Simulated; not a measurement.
An input:

```yaml
crystal:
  lattice:
    - [3.1165496781, 0.0, 0.0]
    - [-1.558274839, 2.6990111934, 0.0]
    - [0.0, 0.0, 9.9231965708]
  atoms:
    - { symbol: Cd, position: [1.0, 0.0, 0.0] }
    - { symbol: Cd, position: [1.0, 0.0, 0.5] }
    - { symbol: Cd, position: [0.3333333333, 0.6666666667, 0.25] }
    - { symbol: Cd, position: [0.6666666667, 0.3333333333, 0.75] }
hamiltonian:
  xc: pbesol
  pseudopotentials:
    kind: paw
    paw:
      Cd: "pseudopotentials/Cd.paw"
basis:
  ecutwfc: 420
  fft_grid_basis: typed
kpoints:
  mp_grid: { grid: [15, 15, 5], shift: [0, 0, 0] }
magnetization:
  spin_polarized: false
scf:
  occupations: { method: fermi_dirac, width: 0.1 }
```

Terminal output

```
Warning: the record states the generating functional pbe (its physics header spells it `PBE`), which answers neither for hamiltonian.xc's functional nor for the pbesol family's — results may be inconsistent (PPs are generated against a specific XC)
Engine: dft, aarch64-unknown-linux-gnu
Pseudopotentials: kind: paw
Pseudopotential: Cd, paw, valence charge 20, recommended cutoff 420 eV (normal) 
Functional definition: PBEsol
  exchange = pbesol_x
  correlation = pbesol_c
Crystal: 4 atoms, lattice volume = 83.470 Å³
Basis set: ecut = 420 eV, 1617 PW (Γ)
Bands: 46, of which v1, the nominal top of the filled ones, is band 40 counted from 1 (39 counted from 0)
Symmetry: 24 space group operations
Space group: P63/mmc (ITA 194), of the structure as read, at distance tolerance 4.4e-5 Å
k-points: 81 of 1125
Non-local potential: Cd, projectors of the file, l = 0: 3, l = 1: 2, l = 2: 2, l = 3: 1
PAW form: soft (Blöchl's): semilocal exchange-correlation on the pseudo side does not see the compensation charge
PAW frozen core: Cd, regenerated for the run's functional, and the local potential with it (the file was generated under x = pbe(κ = 0.804, μ = 0.2195149727645171), c = pbe(β = 0.06672455060314922))
PAW one-centre angular grid: Cd, 590 points (default); XC on 64 Gauss nodes
Initial density: superposition of atomic densities (neutral atoms: chi_scale 0, normalization atom), corrected by the library's trained network
Initial wavefunctions: pseudopotential atomic-orbital guess
Functional: x = pbesol(κ = 0.804, μ = 0.12345679012345678), c = pbesol(β = 0.046)
SCF iter   1: F=—  HF=-32736.196174 eV  |F-HF|=—  |Δ(HF+E_count)|=         —  Δρ=5.83e-3  dr2=2.45e-2  ethr=1.77e-3  ⟨swp⟩=6.2  Hψ=12392  notcnv=0  defer=8
SCF iter   2: F=—  HF=-32736.189760 eV  |F-HF|=—  |Δ(HF+E_count)|=   6.41e-3  Δρ=1.79e-3  dr2=3.19e-3  ethr=3.06e-5  ⟨swp⟩=2.1  Hψ=5984  notcnv=0  defer=9
SCF iter   3: F=—  HF=-32736.188791 eV  |F-HF|=—  |Δ(HF+E_count)|=   9.68e-4  Δρ=6.28e-4  dr2=4.48e-4  ethr=3.99e-6  ⟨swp⟩=2.0  Hψ=5068  notcnv=0  defer=10
SCF iter   4: F=—  HF=-32736.188678 eV  |F-HF|=—  |Δ(HF+E_count)|=   1.14e-4  Δρ=1.40e-4  dr2=3.38e-5  ethr=5.60e-7  ⟨swp⟩=2.2  Hψ=5628  notcnv=0  defer=10
SCF iter   5: F=—  HF=-32736.188679 eV  |F-HF|=—  |Δ(HF+E_count)|=   8.23e-7  Δρ=4.09e-5  dr2=2.17e-6  ethr=4.22e-8  ⟨swp⟩=2.0  Hψ=3918  notcnv=0  defer=10
SCF iter   6: F=-32736.188678 eV  HF=-32736.188678 eV  |F-HF|=4.49e-8  |Δ(HF+E_count)|=   5.10e-7  Δρ=9.40e-6  dr2=7.27e-8  ethr=1.25e-10  ⟨swp⟩=1.7  Hψ=9903  notcnv=0
SCF 1 converged in 6 iterations: F = -32736.188678 eV  dr2 = 7.27e-8
SCF converged after 6 iterations
Free energy (F): -32736.188678 eV
Harris-Foulkes:  -32736.188678 eV  (|F-HF|=4.49e-8)
Internal energy: -32736.142669 eV  (E = F + TS)
E sigma→0 (E₀):  -32736.165674 eV
Entropy (-TS):   -0.046009 eV (-11.502 meV/atom)
Fermi energy:    15.193136 eV
--- Per-component energies (eV) ---
  E_band       = -1536.556735
  E_kinetic    = 2020.025275
  E_local      = -11460.579018  (includes V_loc(G=0)·N_el)
  E_nonlocal   = 140.850906
  E_hartree    = 5400.433860
  E_xc         = -703.999342
  E_vxc        = -887.069322  (∫ρ·V_xc dr)
  E_paw        = -16050.288103  (= ΣΔE_a)
  E_vpaw       = -2150.632247  (= ΣTr[D̂ρ^β])
  E_aug_tail   = 0.000047  (compensation charges beyond the density's cutoff)
  E_ewald      = -12083.954133
  E_core_change = 1.367839  (= ΣΔE_core)
  E_smearing   = -0.046009  (= −TS)
  E_closure    = -0.000000  (closes the sum)
  Σ components = -32736.188678   (vs F -32736.188678, Δ=0.00e0)
```

Time and hardware: the run behind this (4 atoms in its input) took 4.2 s of wall time on 2 threads of Arm Neoverse V2. The host was shared, so the time is rough. The program was a development build.
